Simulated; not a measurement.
# ScS (rocksalt): zero-pressure volume and bulk modulus with BLYP + D3(BJ)

One table from this session's results is given with a row withheld; the runs are named, their logs left out.

Method: DFT BLYP + D3(BJ), scalar-relativistic, plane waves, PAW.

2 further runs of the same task are left out: 1 that didn't finish, 1 set aside as unsound or not needed. Runs told in other sessions of the task aren't counted.

## The structure to begin with

Symmetry: Fm-3m, No. 225, cubic system. The conventional cell has a = 5.166 Å, b = 5.166 Å, c = 5.166 Å, α = 90.00°, β = 90.00°, γ = 90.00°. Sc (site symmetry m-3m) has 6 S at 2.58 Å in its first shell of neighbours. Around S (site symmetry m-3m) lie 6 Sc at 2.58 Å.

As a file:

```cif
data_structure
_symmetry_space_group_name_H-M 'P 1'
_symmetry_Int_Tables_number 1
_cell_length_a 3.6529
_cell_length_b 3.6529
_cell_length_c 3.6529
_cell_angle_alpha 60.000
_cell_angle_beta 60.000
_cell_angle_gamma 60.000
_cell_volume 34.47
loop_
_atom_site_label
_atom_site_type_symbol
_atom_site_fract_x
_atom_site_fract_y
_atom_site_fract_z
_atom_site_occupancy
Sc1 Sc 0.50000 0.50000 0.50000 1
S1 S 0.00000 0.00000 0.00000 1
```

At PBE, an earlier run found 3.24 GPa for this cell of 17.233 Å³/atom (8×8×8 mesh), metallic. The cell is compressed at this level.

The first run:

Input file input.yaml:

```yaml
crystal:
  lattice:
    - [0.0, 2.5830005352, 2.5830005352]
    - [2.5830005352, 0.0, 2.5830005352]
    - [2.5830005352, 2.5830005352, 0.0]
  atoms:
    - { symbol: Sc, position: [0.5, 0.5, 0.5] }
    - { symbol: S, position: [0.0, 0.0, 0.0] }
basis:
  ecutwfc: 420
  ecutrho_ratio: 4
kpoints:
  mp_grid: { grid: [8, 8, 8] }
hamiltonian:
  xc: blyp
  dispersion: d3bj
scf:
  occupations: { method: gaussian, width: 0.05 }
output:
  forces: true
  stress: true
  eigenvalues: true
```

Launch:

```console
dft run input.yaml --threads 4 --pin off --max-ram 8192MiB --backend cpu --events-out ev --progress --plain --runs-dir out
```

Steps of the session up to this table: At the given cell; Stepping to 17.079 Å³/atom; Stepping to 17.017 Å³/atom; Volume × 0.98 of the new zero; Volume × 1.02 of the new zero; Volume × 0.96 of the new zero; Volume × 1.04 of the new zero.

One table of the session follows, with a row left open; its other results are not shown here.

It belongs to the step «Energy and pressure against volume». 

```
volume (Å³/atom)  energy (meV/atom)  pressure (GPa)
          16.336               9.97            4.84
          16.676               2.41            2.29
          17.017               0.00            0.00
          17.357                  ?               ?
          17.697               8.61           -3.93
```

Q: Estimate the row for volume (Å³/atom) = 17.357 from the others.

Worked estimate for «energy (meV/atom)». A straight line through the neighbours (17.017, 0.00) and (17.697, 8.61) gives 0.00 + (8.61 − 0.00) × (17.357 − 17.017) / (17.697 − 17.017) = 4.30; a parabola fitted to 3 rows on both sides gives 2.07.

**Answer.** energy (meV/atom): 2.22; pressure (GPa): -2.07. In «energy (meV/atom)» the line misses by +2.08 and the parabola by -0.15.

Run times: 8 of the runs behind this (inputs of 2 atoms) needed 0.38 to 0.56 s of wall time each (median 0.52 s), on 4 threads of Arm Neoverse V2. Among them: PBE single point, 0.38 s. The hosts were shared with other jobs. The program was a development build.
